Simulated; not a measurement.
Sc3Be: rattling a relaxed structure

These are results of DFT PBE, scalar-relativistic, plane waves, PAW, not measurements. Cutoff 420 eV; k points 12×12×12 on the computed 4-atom cell (Γ-centred); Gaussian smearing, width 0.10 eV; no spin polarisation.

The cell below (4 atoms, Pm-3m (No. 221)) is relaxed within its symmetry. It is a trial structure, and others of Sc3Be can lie lower.

```
CELL_PARAMETERS angstrom
4.31285 0.00000 0.00000
0.00000 4.31285 0.00000
0.00000 0.00000 4.31285
ATOMIC_POSITIONS crystal
Sc 0.00000 0.50000 0.50000
Sc 0.50000 0.00000 0.50000
Sc 0.50000 0.50000 0.00000
Be 0.00000 0.00000 0.00000
```

For the test a repeat of it with 8 atoms was strained at random by about 1.5 %, the atoms were moved at random (σ = 0.05 Å), and all was relaxed without symmetry on a coarse k mesh with 0.1 eV smearing.

The k mesh leaves about 4 meV/atom of noise in metals.

Problem. Is the structure stable against such a distortion?

Solution. It returns to Pm-3m (No. 221), within 1 meV/atom of the start's energy. No instability shows in this cell, though one random start can't exclude a very soft mode.

Cost: 3 runs of about 3.1 core-minutes in all, on Intel Xeon 6975P-C (Granite Rapids) (shared hosts).